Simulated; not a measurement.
CuO:

```
CELL_PARAMETERS angstrom
2.55255 0.00000 0.00000
0.00000 2.55255 0.00000
0.00000 0.00000 2.55255
ATOMIC_POSITIONS crystal
Cu 0.00000 0.00000 0.00000
O 0.50000 0.50000 0.50000
```

Measurements of this composition are mostly on another form, of space group No. 15.

- Program: an electronic-structure code
- Task: relaxation of cell and atoms
- Functional: PBE
- Potentials or basis: built-in PAW
- Cutoff: 420 eV (not typed: the program's choice for these potentials)
- k mesh: 10 × 10 × 10
- Occupations: fermi-dirac, width 0.05 eV
- Spin: no spin polarisation

At the start: volume 8.32 Å³/atom.

Q: Where does the relaxation end?

A: It ends after 8 steps and the volume is 9.15 Å³/atom (+10.1 %); space group Pm-3m (No. 221, to 0.05 Å).

Step by step:
| step | energy change (eV) | largest force (eV/Å) | volume (Å³) |
| --- | --- | --- | --- |
| 1 | 0.0000 | 0.0000 | 16.63 |
| 2 | -0.0657 | 0.0000 | 17.36 |
| 3 | -0.0876 | 0.0000 | 18.11 |
| 4 | -0.0875 | 0.0000 | 18.22 |
| 5 | -0.0991 | 0.0000 | 18.22 |
| 6 | -0.0990 | 0.0000 | 18.30 |
| 7 | -0.0989 | 0.0000 | 18.31 |
| 8 | -0.0994 | 0.0000 | 18.31 |

Final structure:
```cif
data_structure
_symmetry_space_group_name_H-M 'P 1'
_symmetry_Int_Tables_number 1
_cell_length_a 2.6357
_cell_length_b 2.6357
_cell_length_c 2.6357
_cell_angle_alpha 90.000
_cell_angle_beta 90.000
_cell_angle_gamma 90.000
_cell_volume 18.31
loop_
_atom_site_label
_atom_site_type_symbol
_atom_site_fract_x
_atom_site_fract_y
_atom_site_fract_z
_atom_site_occupancy
Cu1 Cu 0.00000 0.00000 0.00000 1
O1 O 0.50000 0.50000 0.50000 1
```

Caveat: the plane-wave basis is chosen anew once the cell has moved, so the energies of steps on either side of that aren't comparable; the pressure holds a Pulay correction of +0.7 GPa for the finite cutoff; an odd number of electrons without spin polarisation forces a metal; a magnetic or distorted state may lie lower; the run has no spin polarisation.

Timing: the PBE cell relaxation behind this (2 atoms in its input) took 6 s of wall time on 2 threads of Arm Neoverse V1, with a peak memory of 0.29 GiB. The command was `dft run input.yaml --threads 2 --pin off --max-ram 5632MiB --backend cpu --events-out ev --progress --plain --runs-dir out`. The host was shared, so the time is rough. The program was a development build.
